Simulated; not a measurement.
# Si3S: from a trial structure to a relaxed crystal

Level of theory: DFT PBE, scalar-relativistic, plane waves, PAW.

The start puts Si3S on the TiAl3 (D0_22) structure type (I4/mmm, No. 139), with S in place of Ti, Si in place of Al, at a guessed volume.

The final relaxation ran on this input, with the default PAW datasets:

```yaml
crystal:
  lattice:
    - [-1.94745963, 1.94745963, 4.3501695632]
    - [1.94745963, -1.94745963, 4.3501695632]
    - [1.94745963, 1.94745963, -4.3501695632]
  atoms:
    - { symbol: Si, position: [0.5, 0.5, 0.0] }
    - { symbol: Si, position: [0.25, 0.75, 0.5] }
    - { symbol: Si, position: [0.75, 0.25, 0.5] }
    - { symbol: S, position: [0.0, 0.0, 0.0] }
basis:
  ecutwfc: 420
kpoints:
  mp_grid: { grid: [16, 16, 16] }
hamiltonian:
  xc: pbe
scf:
  occupations: { method: gaussian, width: 0.1 }
output:
  forces: true
  stress: true
  eigenvalues: true
relax:
  adjacent_minimum: "off"
  f_tol: 0.01
  max_steps: 80
  cell: { stress_tol: 0.05 }
```

Launched as:

```bash
dft run input.yaml --threads 1 --pin off --max-ram 2560MiB --backend cpu --events-out ev --progress --plain --runs-dir out
```

It took 3.4 min on 1 thread of Arm Neoverse V2, on a shared host, peak memory 0.59 GiB.

End of the output:

```
SCF converged after 5 iterations
Free energy (F): -2807.317208 eV
Harris-Foulkes:  -2807.317208 eV  (|F-HF|=3.64e-12)
Internal energy: -2807.307290 eV  (E = F + TS)
E sigma→0 (E₀):  -2807.312249 eV
Entropy (-TS):   -0.009918 eV (-2.480 meV/atom)
Fermi energy:    8.733829 eV
--- Per-component energies (eV) ---
  E_band       = 51.669691
  E_kinetic    = 224.612018
  E_local      = -116.896899  (includes V_loc(G=0)·N_el)
  E_nonlocal   = 106.011667
  E_hartree    = 37.988017
  E_xc         = -262.718367
  E_vxc        = -227.674252  (∫ρ·V_xc dr)
  E_paw        = -2136.394089  (= ΣΔE_a)
  E_vpaw       = -10.358893  (= ΣTr[D̂ρ^β])
  E_aug_tail   = 0.000024  (compensation charges beyond the density's cutoff)
  E_ewald      = -659.909661
  E_smearing   = -0.009918  (= −TS)
  E_closure    = 0.000000  (closes the sum)
  Σ components = -2807.317208   (vs F -2807.317208, Δ=0.00e0)
--- Forces (eV/Å), atoms counted from 1 ---
  atom   1  Si     0.00000000     0.00000000     0.00000000
  atom   2  Si     0.00000000     0.00000000     0.00000000
  atom   3  Si     0.00000000     0.00000000     0.00000000
  atom   4  S      0.00000000     0.00000000     0.00000000
  max |Σ_I F_I| component: 1.39e-17 eV/Å
--- Stress (GPa, compression-positive) ---
       -0.000251       0.000000       0.000000
        0.000000      -0.000251       0.000000
        0.000000       0.000000       0.022095
  P = ⅓ Tr σ = 0.0072 GPa (0.072 kbar)
--- Relaxed structure (10 steps of the walk, 10 accepted, 2 SCFs on fresh bases) ---
  F+E_penalty+E_count = -2807.31720796 eV   max|allowed force component| = 1.041e-17 eV/Å   (the final SCF, on the basis selected at the relaxed cell)
  cell:  # Å, volume = 66.7520 Å³
    - [-1.750365, 1.750365, 5.446870]
    - [1.750365, -1.750365, 5.446870]
    - [1.750365, 1.750365, -5.446870]
  atoms:
    - { symbol: Si, position: [0.5, 0.5, 0.000000] }
    - { symbol: Si, position: [0.25, 0.75, 0.5] }
    - { symbol: Si, position: [0.75, 0.25, 0.5] }
    - { symbol: S, position: [0.000000, 0.000000, 0.000000] }
```

Absolute energies hang on the potentials; compare differences alone.

The result has space group I4/mmm (No. 139). Si on Wyckoff site b (1 atom of the primitive cell) is coordinated by 4 S at 2.48 Å; Si on Wyckoff site d (2 atoms of the primitive cell) is coordinated by 4 Si at 2.48 Å; around S lie 4 Si at 2.48 Å.

Against the elements it lies at 0.54 eV/atom. Energies over the elements count from the elements' standard structures at the same level, with no empirical corrections.

The k mesh leaves about 4 meV/atom of noise in metals. Weakly bound directions are ill-defined at this level, which has no dispersion term.

A later test with randomly moved atoms lowered the energy by 399 meV/atom on a coarse mesh, so it isn't stable against such moves and is likely a saddle point held by symmetry.